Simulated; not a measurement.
**Relaxing bismuth (bcc)**

Theory: DFT, PBE, plane waves (420 eV) with PAW, scalar-relativistic.

k-point mesh 11×11×11, Fermi-Dirac smearing 0.1 eV, no spin polarisation. Cell and atoms relax.

Starting structure:

```yaml
crystal:
  lattice:
    - [-1.9968533131, 1.9968533131, 1.9968533131]
    - [1.9968533131, -1.9968533131, 1.9968533131]
    - [1.9968533131, 1.9968533131, -1.9968533131]
  atoms:
    - { symbol: Bi, position: [0.0, 0.0, 0.0] }
hamiltonian:
  xc: pbe
  pseudopotentials:
    kind: paw
    paw:
      Bi: "pseudopotentials/Bi.paw"
basis:
  ecutwfc: 420
  fft_grid_basis: typed
kpoints:
  mp_grid: { grid: [11, 11, 11], shift: [0, 0, 0] }
magnetization:
  spin_polarized: false
scf:
  occupations: { method: fermi_dirac, width: 0.1 }
relax:
  max_steps: 60
  f_tol: 0.01
  cell: {}
```

**Question.** What cell does the relaxation end in?

**Answer.** Im-3m with a = 3.986 Å; 31.66 Å³ per atom against 31.85 at the start (-0.6 %).

**Question.** How much energy does the relaxation gain?

**Answer.** 0.1 meV per atom.

Path of the relaxation (the plane waves are chosen anew near the end, which can shift the energy a little):

```tsv
step	E − E(final) (meV/atom)	V (Å³/atom)	P (GPa)	max force (eV/Å)
0	0.14	31.849	-0.26	0.000
1	-0.03	31.659	0.05	0.000
2	0.00	31.659	0.05	0.000
```

Timing: the PBE relaxation behind this took 7.2 s on one thread (processor not recorded). The program was a development build.
